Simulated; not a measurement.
input.yaml

```yaml
crystal:
  lattice:
    - [5.0931013277, 0.0, 0.0]
    - [0.0, 5.0931013277, 0.0]
    - [0.0, 0.0, 5.0931013277]
  atoms:
    - { symbol: W, position: [1.0, 1.0, 0.0] }
    - { symbol: W, position: [0.5, 0.5, 0.5] }
    - { symbol: W, position: [0.0, 0.5, 0.25] }
    - { symbol: W, position: [0.0, 0.5, 0.75] }
    - { symbol: W, position: [0.25, 0.0, 0.5] }
    - { symbol: W, position: [0.75, 1.0, 0.5] }
    - { symbol: W, position: [0.5, 0.75, 0.0] }
    - { symbol: W, position: [0.5, 0.25, 1.0] }
hamiltonian:
  xc: revpbe
  pseudopotentials:
    kind: paw
    paw:
      W: "pseudopotentials/W.paw"
basis:
  ecutwfc: 420
  fft_grid_basis: typed
kpoints:
  mp_grid: { grid: [7, 7, 7], shift: [0, 0, 0] }
magnetization:
  spin_polarized: false
scf:
  occupations: { method: fermi_dirac, width: 0.1 }
```

and its output:

```
Engine: dft, x86_64-unknown-linux-gnu
Pseudopotentials: kind: paw
Pseudopotential: W, paw, valence charge 14, recommended cutoff 420 eV (normal) 
Functional definition: revPBE
  parameter kappa = 1.245
  parameter beta = 0.06672455060314922
  exchange = pbe_x(kappa = kappa, mu = beta*pi^2/3)
  correlation = pbe_c(beta = beta)
Crystal: 8 atoms, lattice volume = 132.113 Å³
Basis set: ecut = 420 eV, 2553 PW (Γ)
Bands: 68, of which v1, the nominal top of the filled ones, is band 56 counted from 1 (55 counted from 0)
Symmetry: 48 space group operations
Space group: Pm-3n (ITA 223), of the structure as read, at distance tolerance 5.1e-5 Å
k-points: 20 of 343
Non-local potential: W, projectors of the file, l = 0: 3, l = 1: 2, l = 2: 2, l = 3: 1
PAW form: soft (Blöchl's): semilocal exchange-correlation on the pseudo side does not see the compensation charge
PAW frozen core: W, regenerated for the run's functional, and the local potential with it (the file was generated under x = pbe(κ = 0.804, μ = 0.2195149727645171), c = pbe(β = 0.06672455060314922))
PAW one-centre angular grid: W, 590 points (default); XC on 64 Gauss nodes
Initial density: superposition of atomic densities (neutral atoms: chi_scale 0, normalization atom), corrected by the library's trained network
Initial wavefunctions: pseudopotential atomic-orbital guess
Functional: x = revpbe(κ = 1.245, μ = 0.2195149727645171), c = pbe(β = 0.06672455060314922)
SCF iter   1: F=—  HF=-83150.434118 eV  |F-HF|=—  |Δ(HF+E_count)|=         —  Δρ=5.42e-3  dr2=2.76e-2  ethr=1.77e-3  ⟨swp⟩=4.0  Hψ=5048  notcnv=0
SCF iter   2: F=—  HF=-83150.430579 eV  |F-HF|=—  |Δ(HF+E_count)|=   3.54e-3  Δρ=3.12e-3  dr2=7.94e-3  ethr=2.46e-5  ⟨swp⟩=1.1  Hψ=1582  notcnv=0
SCF iter   3: F=—  HF=-83150.429569 eV  |F-HF|=—  |Δ(HF+E_count)|=   1.01e-3  Δρ=2.96e-4  dr2=6.07e-5  ethr=7.09e-6  ⟨swp⟩=2.0  Hψ=1626  notcnv=0
SCF iter   4: F=—  HF=-83150.429580 eV  |F-HF|=—  |Δ(HF+E_count)|=   1.14e-5  Δρ=4.92e-5  dr2=1.10e-6  ethr=5.42e-8  ⟨swp⟩=2.2  Hψ=2248  notcnv=0
iter 5 did not close the SCF: its close was put off for the readings that it lacked (scf_convergence_deferred on its scf_iter line)
SCF iter   5: F=-83150.429581 eV  HF=-83150.429581 eV  |F-HF|=8.57e-9  |Δ(HF+E_count)|=   6.93e-7  Δρ=7.60e-6  dr2=3.65e-8  ethr=9.86e-10  ⟨swp⟩=2.3  Hψ=2164  notcnv=0
SCF iter   6: F=-83150.429581 eV  HF=-83150.429581 eV  |F-HF|=5.82e-11  |Δ(HF+E_count)|=   1.07e-8  Δρ=1.15e-6  dr2=1.20e-9  ethr=3.26e-11  ⟨swp⟩=1.0  Hψ=3893  notcnv=0
SCF 1 converged in 6 iterations: F = -83150.429581 eV  dr2 = 1.20e-9
SCF converged after 6 iterations
Free energy (F): -83150.429581 eV
Harris-Foulkes:  -83150.429581 eV  (|F-HF|=5.82e-11)
Internal energy: -83150.327532 eV  (E = F + TS)
E sigma→0 (E₀):  -83150.378556 eV
Entropy (-TS):   -0.102049 eV (-12.756 meV/atom)
Fermi energy:    21.405169 eV
--- Per-component energies (eV) ---
  E_band       = -757.853563
  E_kinetic    = 3590.609764
  E_local      = -5072.476344  (includes V_loc(G=0)·N_el)
  E_nonlocal   = -1.527613
  E_hartree    = 1812.428719
  E_xc         = -2134.310737
  E_vxc        = -1905.450551  (∫ρ·V_xc dr)
  E_paw        = -68569.735122  (= ΣΔE_a)
  E_vpaw       = -993.866009  (= ΣTr[D̂ρ^β])
  E_aug_tail   = -0.000489  (compensation charges beyond the density's cutoff)
  E_ewald      = -12775.215687
  E_core_change = -0.100025  (= ΣΔE_core)
  E_smearing   = -0.102049  (= −TS)
  E_closure    = -0.000000  (closes the sum)
  Σ components = -83150.429581   (vs F -83150.429581, Δ=0.00e0)
```

Command:

```sh
dft run input.yaml --threads 4 --pin off --max-ram 8192MiB --backend cpu --events-out ev --progress --plain --runs-dir out
```

On 4 threads of Intel(R) Xeon(R) 6975P-C (Granite Rapids) (shared host) this took about 1.1 s of wall time and 3.7 s of CPU time, with 0.6 GiB at the peak.
